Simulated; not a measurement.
Input, command and steps of a relaxation.

```yaml
crystal:
  lattice:
    - [-2.8528850454, 2.8528850454, 5.6218902646]
    - [2.8528850454, -2.8528850454, 5.6218902646]
    - [2.8528850454, 2.8528850454, -5.6218902646]
  atoms:
    - { symbol: V, position: [0.0, 0.0, 0.0], spin: 2.37 }
    - { symbol: V, position: [0.75, 0.25, 0.5], spin: 2.37 }
    - { symbol: Br, position: [0.375, 0.3824, 0.5074], spin: -0.22 }
    - { symbol: Br, position: [0.6176, 0.125, 0.9926], spin: -0.22 }
    - { symbol: Br, position: [0.875, 0.8676, 0.4926], spin: -0.22 }
    - { symbol: Br, position: [0.1324, 0.625, 0.0074], spin: -0.22 }
    - { symbol: O, position: [0.5, 0.5, 0.0], spin: -1.21 }
    - { symbol: O, position: [0.25, 0.75, 0.5], spin: -1.21 }
basis:
  ecutwfc: 420
kpoints:
  mp_grid: { grid: [4, 4, 4] }
hamiltonian:
  xc: pbesol
scf:
  occupations: { method: gaussian, width: 0.1 }
  lower_state_search: "off"
output:
  forces: true
  stress: true
  eigenvalues: true
  populations: true
magnetization:
  spin_polarized: true
relax:
  adjacent_minimum: "off"
  f_tol: 0.04
  max_steps: 70
  cell: { stress_tol: 0.4 }
```

```bash
dft run input.yaml --threads 1 --pin off --max-ram 2560MiB --backend cpu --events-out ev --progress --plain --runs-dir out
```

Method: DFT PBEsol, scalar-relativistic, plane waves, PAW.

Of 38 frames 10 are shown, positions in Å and forces in eV/Å; the SCF threshold varies from step to step. Steps run on the plane waves of an earlier cell, with a Pulay correction in the pressure. The basis is chosen afresh for the last frame, the zero of the energies, and at times for earlier ones too; energy and pressure step there, also at an unchanged geometry. Here that happened at steps 11 (-12 meV/atom, 0.7 GPa), 19 (-3 meV/atom, 0.3 GPa), 32 (-188 meV/atom, 10.1 GPa), 36 (-9 meV/atom, 0.7 GPa); the frames before carry an error of that size. The mark taken_back stands on steps that the optimiser undid.

```xyz
8
Lattice="-2.8529 2.8529 5.6219 2.8529 -2.8529 5.6219 2.8529 2.8529 -5.6219" Properties=species:S:1:pos:R:3:forces:R:3 pbc="T T T" step=1 free_energy_over_end_meV_per_atom=1494.11 pressure_GPa=-1.69
V     0.0000    0.0000    0.0000    0.0000    0.0000    0.0000
V     0.0000    2.8529    2.8109    0.0000    0.0000    0.0000
Br    1.4687    1.4264    1.4055   -1.1509    0.0000    0.0000
Br    1.4264    4.2371   -1.4055    0.0000    1.1509    0.0000
Br    1.3842    1.4264    7.0274    1.1509    0.0000    0.0000
Br    1.4264   -1.3842    4.2164    0.0000   -1.1509    0.0000
O     0.0000    0.0000    5.6219    0.0000    0.0000    0.0000
O     2.8529    0.0000    2.8109    0.0000    0.0000    0.0000
8
Lattice="-3.0281 3.0281 4.9590 3.0281 -3.0281 4.9590 3.0281 3.0281 -4.9590" Properties=species:S:1:pos:R:3:forces:R:3 pbc="T T T" step=5 free_energy_over_end_meV_per_atom=1429.15 pressure_GPa=-0.15
V     0.0000    0.0000    0.0000    0.0000    0.0000    0.0000
V     0.0000    3.0281    2.4795    0.0000    0.0000    0.0000
Br    1.3632    1.5140    1.2398    0.0874    0.0000    0.0000
Br    1.5140    4.6929   -1.2398    0.0000   -0.0874    0.0000
Br    1.6648    1.5140    6.1988   -0.0874    0.0000    0.0000
Br    1.5140   -1.6648    3.7193    0.0000    0.0874    0.0000
O     0.0000    0.0000    4.9590    0.0000    0.0000    0.0000
O     3.0281    0.0000    2.4795    0.0000    0.0000    0.0000
8
Lattice="-3.2163 3.2163 3.8693 3.2163 -3.2163 3.8693 3.2163 3.2163 -3.8693" Properties=species:S:1:pos:R:3:forces:R:3 pbc="T T T" step=9 free_energy_over_end_meV_per_atom=1412.74 pressure_GPa=0.00
V     0.0000    0.0000    0.0000    0.0000    0.0000    0.0000
V     0.0000    3.2163    1.9346    0.0000    0.0000    0.0000
Br    1.4970    1.6081    0.9673   -0.0184    0.0000    0.0000
Br    1.6081    4.9355   -0.9673    0.0000    0.0184    0.0000
Br    1.7193    1.6081    4.8366    0.0184    0.0000    0.0000
Br    1.6081   -1.7193    2.9019    0.0000   -0.0184    0.0000
O     0.0000    0.0000    3.8693    0.0000    0.0000    0.0000
O     3.2163    0.0000    1.9346    0.0000    0.0000    0.0000
8
Lattice="-3.3111 3.3111 3.5993 3.3111 -3.3111 3.5993 3.3111 3.3111 -3.5993" Properties=species:S:1:pos:R:3:forces:R:3 pbc="T T T" step=13 free_energy_over_end_meV_per_atom=1394.41 pressure_GPa=0.40
V     0.0000    0.0000    0.0000    0.0000    0.0000    0.0000
V     0.0000    3.3111    1.7997    0.0000    0.0000    0.0000
Br    1.5060    1.6555    0.8998    0.0691    0.0000    0.0000
Br    1.6555    5.1162   -0.8998    0.0000   -0.0691    0.0000
Br    1.8051    1.6555    4.4992   -0.0691    0.0000    0.0000
Br    1.6555   -1.8051    2.6995    0.0000    0.0691    0.0000
O     0.0000    0.0000    3.5993    0.0000    0.0000    0.0000
O     3.3111    0.0000    1.7997    0.0000    0.0000    0.0000
8
Lattice="-3.3869 3.3869 3.4099 3.3869 -3.3869 3.4099 3.3869 3.3869 -3.4099" Properties=species:S:1:pos:R:3:forces:R:3 pbc="T T T" step=17 free_energy_over_end_meV_per_atom=1392.00 pressure_GPa=0.01 taken_back
V     0.0000    0.0000    0.0000    0.0000    0.0000    0.0000
V     0.0000    3.3869    1.7050    0.0000    0.0000    0.0000
Br    1.5043    1.6934    0.8525    0.0897    0.0000    0.0000
Br    1.6934    5.2694   -0.8525    0.0000   -0.0897    0.0000
Br    1.8826    1.6934    4.2624   -0.0897    0.0000    0.0000
Br    1.6934   -1.8826    2.5574    0.0000    0.0897    0.0000
O     0.0000    0.0000    3.4099    0.0000    0.0000    0.0000
O     3.3869    0.0000    1.7050    0.0000    0.0000    0.0000
8
Lattice="-3.7432 3.7432 2.6764 3.7432 -3.7432 2.6764 3.7432 3.7432 -2.6764" Properties=species:S:1:pos:R:3:forces:R:3 pbc="T T T" step=22 free_energy_over_end_meV_per_atom=1289.22 pressure_GPa=0.87
V     0.0000    0.0000    0.0000    0.0000    0.0000    0.0000
V     0.0000    3.7432    1.3382    0.0000    0.0000    0.0000
Br    1.3484    1.8716    0.6691   -0.5897    0.0000    0.0000
Br    1.8716    6.1380   -0.6691    0.0000    0.5897    0.0000
Br    2.3948    1.8716    3.3455    0.5897    0.0000    0.0000
Br    1.8716   -2.3948    2.0073    0.0000   -0.5897    0.0000
O     0.0000    0.0000    2.6764    0.0000    0.0000    0.0000
O     3.7432    0.0000    1.3382    0.0000    0.0000    0.0000
8
Lattice="-4.1813 4.1813 1.9815 4.1813 -4.1813 1.9815 4.1813 4.1813 -1.9815" Properties=species:S:1:pos:R:3:forces:R:3 pbc="T T T" step=26 free_energy_over_end_meV_per_atom=472.99 pressure_GPa=3.30
V     0.0000    0.0000    0.0000    0.0000    0.0000    0.0000
V     0.0000    4.1813    0.9907    0.0000    0.0000    0.0000
Br    0.8859    2.0906    0.4954    0.7954    0.0000    0.0000
Br    2.0906    7.4766   -0.4954    0.0000   -0.7954    0.0000
Br    3.2953    2.0906    2.4768   -0.7954    0.0000    0.0000
Br    2.0906   -3.2953    1.4861    0.0000    0.7954    0.0000
O     0.0000    0.0000    1.9815    0.0000    0.0000    0.0000
O     4.1813    0.0000    0.9907    0.0000    0.0000    0.0000
8
Lattice="-4.3619 4.3619 1.8077 4.3619 -4.3619 1.8077 4.3619 4.3619 -1.8077" Properties=species:S:1:pos:R:3:forces:R:3 pbc="T T T" step=30 free_energy_over_end_meV_per_atom=311.01 pressure_GPa=0.70
V     0.0000    0.0000    0.0000    0.0000    0.0000    0.0000
V     0.0000    4.3619    0.9038    0.0000    0.0000    0.0000
Br    0.9296    2.1810    0.4519   -0.0075    0.0000    0.0000
Br    2.1810    7.7942   -0.4519    0.0000    0.0075    0.0000
Br    3.4323    2.1810    2.2596    0.0075    0.0000    0.0000
Br    2.1810   -3.4323    1.3557    0.0000   -0.0075    0.0000
O     0.0000    0.0000    1.8077    0.0000    0.0000    0.0000
O     4.3619    0.0000    0.9038    0.0000    0.0000    0.0000
8
Lattice="-4.6446 4.6446 1.7930 4.6446 -4.6446 1.7930 4.6446 4.6446 -1.7930" Properties=species:S:1:pos:R:3:forces:R:3 pbc="T T T" step=34 free_energy_over_end_meV_per_atom=12.44 pressure_GPa=1.52
V     0.0000    0.0000    0.0000    0.0000    0.0000    0.0000
V     0.0000    4.6446    0.8965    0.0000    0.0000    0.0000
Br    0.8560    2.3223    0.4483    0.1002    0.0000    0.0000
Br    2.3223    8.4332   -0.4483    0.0000   -0.1002    0.0000
Br    3.7886    2.3223    2.2413   -0.1002    0.0000    0.0000
Br    2.3223   -3.7886    1.3448    0.0000    0.1002    0.0000
O     0.0000    0.0000    1.7930    0.0000    0.0000    0.0000
O     4.6446    0.0000    0.8965    0.0000    0.0000    0.0000
8
Lattice="-4.7306 4.7306 1.7888 4.7306 -4.7306 1.7888 4.7306 4.7306 -1.7888" Properties=species:S:1:pos:R:3:forces:R:3 pbc="T T T" step=38 free_energy_over_end_meV_per_atom=0.00 pressure_GPa=0.04
V     0.0000    0.0000    0.0000    0.0000    0.0000    0.0000
V     0.0000    4.7306    0.8944    0.0000    0.0000    0.0000
Br    0.8551    2.3653    0.4472    0.0006    0.0000    0.0000
Br    2.3653    8.6060   -0.4472    0.0000   -0.0006    0.0000
Br    3.8754    2.3653    2.2360   -0.0006    0.0000    0.0000
Br    2.3653   -3.8754    1.3416    0.0000    0.0006    0.0000
O     0.0000    0.0000    1.7888    0.0000    0.0000    0.0000
O     4.7306    0.0000    0.8944    0.0000    0.0000    0.0000
```

The start puts this composition into another compound's structure type, which needn't suit it. At the end the space group is I-42d (tolerance 0.05 Å).

The run took 16 min on 1 thread of Arm Neoverse V1 (shared host), peak memory 0.53 GiB.

The k mesh is coarse.